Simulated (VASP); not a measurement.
**A VASP 6.6.1 single-point calculation on MgSe**

INCAR

```
ENCUT = 520
EDIFF = 1E-7
GGA = PE
NSW = 0
IBRION = -1
PREC = Low
LWAVE = .FALSE.
NELECT = 7.5
LREAL = .FALSE.
MAXMIX = 5
LASPH = .TRUE.
LCHARG = .FALSE.
ISMEAR = -1
NELM = 76
NBANDS = 11
ISIF = 2
SIGMA = 0.02
```

KPOINTS

```
KPOINTS created by Atomic Simulation Environment
0
Gamma
8 8 8
0 0 0
```

POSCAR

```
Mg Se
 1.0000000000000000
     0.0000000000000000    3.0330123159000002    3.0330123159000002
     3.0330123159000002    0.0000000000000000    3.0330123159000002
     3.0330123159000002    3.0330123159000002    0.0000000000000000
 Mg  Se
   1   1
Cartesian
  0.0000000000000000  0.0000000000000000  0.0000000000000000
  1.5165061579500001  1.5165061579500001  1.5165061579500001
```

The recommended PBE PAW datasets give the neutral cell 8 valence electrons.

Command

```
mpirun -np 1 vasp_std
```

Task: How does this run end, and what does it give?

Result: It converged. Results: pressure -9.1 GPa.

OSZICAR

```
N       E                     dE             d eps       ncg     rms          rms(c)
DAV:   1     0.216481769807E+02    0.21648E+02   -0.26191E+03   638   0.457E+02
DAV:   2    -0.575330851879E+01   -0.27401E+02   -0.26832E+02   766   0.881E+01
DAV:   3    -0.748426988241E+01   -0.17310E+01   -0.16951E+01   786   0.235E+01
DAV:   4    -0.749653024373E+01   -0.12260E-01   -0.12255E-01   719   0.240E+00
DAV:   5    -0.749663488345E+01   -0.10464E-03   -0.10464E-03   783   0.221E-01    0.222E+00
DAV:   6    -0.754162717845E+01   -0.44992E-01   -0.10716E-01   707   0.132E+00    0.139E+00
DAV:   7    -0.752739815283E+01    0.14229E-01   -0.30704E-01   683   0.201E+00    0.482E-01
DAV:   8    -0.752142295436E+01    0.59752E-02   -0.28596E-02   713   0.690E-01    0.366E-01
DAV:   9    -0.752314746164E+01   -0.17245E-02   -0.58703E-03   737   0.398E-01    0.200E-01
DAV:  10    -0.752300035041E+01    0.14711E-03   -0.23256E-04   740   0.716E-02    0.122E-01
DAV:  11    -0.752297349099E+01    0.26859E-04   -0.12948E-04   719   0.419E-02    0.613E-02
DAV:  12    -0.752298668248E+01   -0.13191E-04   -0.49610E-05   722   0.282E-02    0.116E-02
DAV:  13    -0.752299305247E+01   -0.63700E-05   -0.68519E-06   752   0.109E-02    0.203E-03
DAV:  14    -0.752299408625E+01   -0.10338E-05   -0.14117E-06   752   0.517E-03    0.490E-04
DAV:  15    -0.752299414837E+01   -0.62121E-07   -0.11399E-07   767   0.147E-03
   1 F= -.75229941E+01 E0= -.75202329E+01  d E =-.552245E-02
```

The cell is charged and sits in a uniform background.

On sound settings PBE gives a gap of 2.39 eV on its mesh and a pressure of -1.5 GPa for the intended cell.

Time and hardware: the VASP run behind this (2 atoms in its input) took 6.9 s of wall time on one MPI rank of Intel Xeon Platinum 8488C. The host was shared with other jobs, which can slow a run.
